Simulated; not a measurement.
# Energy ranking of Hf4Br structures

All numbers below come from DFT PBE, scalar-relativistic, plane waves, PAW. Settings: cutoff 420 eV, Γ-centred meshes spaced at most about 0.3 Å⁻¹, and about 0.25 Å⁻¹ or finer for metals (2π included), Gaussian smearing. No spin polarisation.

Energies over the elements count from the elements' standard structures at the same level, with no fitted energy shifts. The references include crystalline Br.

These are static total energies at zero pressure. Larger cells and other orderings weren't all tried, so the list isn't exhaustive. The k mesh leaves some 4 meV/atom of noise in the energy of each metallic cell. Spin–orbit coupling, which can matter for Hf, is left out. A magnetic state wasn't ruled out in cells without spin, among them Cmmm, P4/mmm at 25.3 Å³/atom, Im-3m, P4/mmm at 23.9 Å³/atom, R-3m and others. The reference form of Br is held partly by dispersion forces, which this level lacks.

Invented guesses were relaxed alike, and ends that match in structure were merged. ΔE counts from the first row. Coordination counts Hf atoms around Br (those within 1.25 times the shortest such distance or 1.15 times the sum of covalent radii, 1.27 where that leaves under three; a plus sign parts nearer from farther groups; the shortest distance is added where it exceeds 1.18 times the sum of covalent radii). The ends were matched against large subsets of the Crystallography Open Database and the Materials Project, so a missing match doesn't prove that a structure is unreported.

| # | reached from | type and space group | atoms | Å³/atom | coordination | ΔE (meV/atom) | gap on mesh (eV) | in databases |
| --- | --- | --- | --- | --- | --- | --- | --- | --- |
| 1 | OsCl4 type (Cmmm) | Cmmm (No. 65) | 5 | 23.3 | Br 6 | 0 | 0.00 | no match |
| 2 | random cell | P4/mmm (No. 123) | 5 | 25.3 | Br 4 | 520 | 0.00 | no match |
| 3 | H4C type (I-43m), changed on relaxing | Im-3m (No. 229) | 5 | 24.2 | Br 8 | 691 | 0.00 | no match |
| 4 | ordered vacancies on the anion sites of antifluorite | P4/mmm (No. 123) | 5 | 23.9 | Br 8 | 698 | 0.00 | no match |
| 5 | random cell | R-3m (No. 166) | 5 | 29.7 | Br 6 | 973 | 0.00 | no match |
| 6 | random cell | F-43m (No. 216) | 5 | 29.6 | Br 12 from 3.5 Å | 1135 | 0.00 | no match |
| 7 | Mn4N type (Pm-3m) | Pm-3m (No. 221) | 5 | 29.1 | Br 12+8 from 3.7 Å | 1189 | 0.00 | no match |

The lowest: Space group Cmmm (No. 65), orthorhombic, a = 8.266 Å, b = 8.526 Å, c = 3.309 Å. Around Hf on a site of symmetry m2m lie 2 Br at 2.81 Å, 4 Hf at 3.01 Å, 2 Hf at 3.31 Å and 5 Hf at 3.82–3.98 Å; around Hf on a site of symmetry 2mm lie 1 Br at 2.59 Å, 5 Hf at 3.01–3.08 Å, 2 Hf at 3.31 Å and 4 Hf at 3.82 Å; around Br lie 2 Hf at 2.59 Å, 4 Hf at 2.81 Å and 2 Br at 3.31 Å. Its energy over the elements is +0.09 eV/atom. A positive value: parting into the elements would lower its energy. An observed structure of this formula, if there is one, may be missing.

```
Hf Br
1.0
     4.13323   -4.26307    0.00000
     4.13323    4.26307    0.00000
     0.00000    0.00000    3.30947
Hf Br
4 1
Direct
  0.73324 0.26676 0.50000
  0.26676 0.73324 0.50000
  0.31347 0.31347 0.00000
  0.68653 0.68653 0.00000
  0.00000 0.00000 0.00000
```

The second: Space group P4/mmm (No. 123), tetragonal, a = 3.669 Å, c = 9.386 Å. Hf on a site of symmetry 4/mmm has 8 Hf at 3.05 Å and 4 Hf at 3.67 Å; around Hf on a second site of symmetry 4/mmm lie 4 Br at 2.59 Å, 2 Hf at 3.08 Å and 4 Hf at 3.67 Å; Hf on a site of symmetry 4mm has 6 Hf at 3.05–3.22 Å and 4 Hf at 3.67 Å; Br has 4 Hf at 2.59 Å. Counting Hf atoms around Br, the first has Br 6 and the second has Br 4. Cells relaxed within their symmetry can be saddle points.

```cif
data_structure
_symmetry_space_group_name_H-M 'P4/mmm'
_symmetry_Int_Tables_number 123
_cell_length_a 3.6688
_cell_length_b 3.6688
_cell_length_c 9.3863
_cell_angle_alpha 90.000
_cell_angle_beta 90.000
_cell_angle_gamma 90.000
_cell_volume 126.34
loop_
_atom_site_label
_atom_site_type_symbol
_atom_site_symmetry_multiplicity
_atom_site_Wyckoff_symbol
_atom_site_fract_x
_atom_site_fract_y
_atom_site_fract_z
_atom_site_occupancy
Hf1 Hf 1 b 0.00000 0.00000 0.50000 1
Hf2 Hf 1 c 0.50000 0.50000 0.00000 1
Hf3 Hf 2 h 0.50000 0.50000 0.67140 1
Br1 Br 1 a 0.00000 0.00000 0.00000 1
```

Some types were kept out of the candidates beforehand, so the set may lack a known form.
